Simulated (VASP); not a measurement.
Set up this calculation in VASP 6.6.1, as the native input.

```yaml
Task: single point
Functional: PBE
Dispersion: D3(BJ)
Potentials_or_basis: VASP PAW PBE potentials, release 64 (Zr_sv, N, F)
Cutoff: 520 eV
k_mesh: 15 × 15 × 1
Occupations: gaussian, width 0.1 eV
Spin: no spin polarisation
Dipole_correction: yes
Further_INCAR_settings: ALGO = Fast; EDIFF = 1e-07; NBANDS = 30
```

The structure of Zr2NF2 lies in POSCAR:

```
Zr2NF2
1.0
    3.1221931402      0.0000000000      0.0000000000
   -1.5610965701      2.7038985749      0.0000000000
    0.0000000000      0.0000000000     34.0000000000
Zr N F
2 1 2
Direct
    0.3333333333      0.6666666667      0.5397498072
    0.6666666667      0.3333333333      0.4602501928
    0.0000000000      0.0000000000      0.5000000000
    0.0000000000      0.0000000000      0.5809807505
    0.0000000000      0.0000000000      0.4190192495
```

The cell was built by a generator and needn't be a form met in nature.

One way to write it, as run:

INCAR

```
SYSTEM = Zr2NF2
PREC = Accurate ; ENCUT = 520
EDIFF = 1E-7 ; ISMEAR = 0
SIGMA = 0.1 ; LREAL = .FALSE.
LASPH = .TRUE. ; NELM = 60
ALGO = Fast ; ISIF = 2
LWAVE = .FALSE. ; LCHARG = .FALSE.
LDIPOL = .TRUE. ; IDIPOL = 3
DIPOL = 0.5 0.5 0.500 ; GGA = PE
IVDW = 12 ; NBANDS = 30
```

KPOINTS

```
Automatic mesh
0
G
  15 15 1
  0 0 0
```

Potentials or basis: VASP PAW PBE potentials, release 64 (Zr_sv, N, F).

Launch:

```bash
$ cat potpaw_PBE.64/Zr_sv/POTCAR potpaw_PBE.64/N/POTCAR potpaw_PBE.64/F/POTCAR > POTCAR
$ mpirun -np 1 vasp_std > vasp.out
```

Results of the run:

```yaml
Largest_force: 0.025 eV/Å
Band_gap_on_the_k_mesh: none (metal or under the smearing width)
Dispersion_energy_per_atom: -0.216 eV
```

Caveat: an odd number of electrons without spin polarisation forces a metal; a magnetic or distorted state may lie lower.

Wall time 16 min on 1 thread of AMD EPYC 7R43 64-Core Processor (Zen 3) (shared host), peak memory 0.48 GiB.
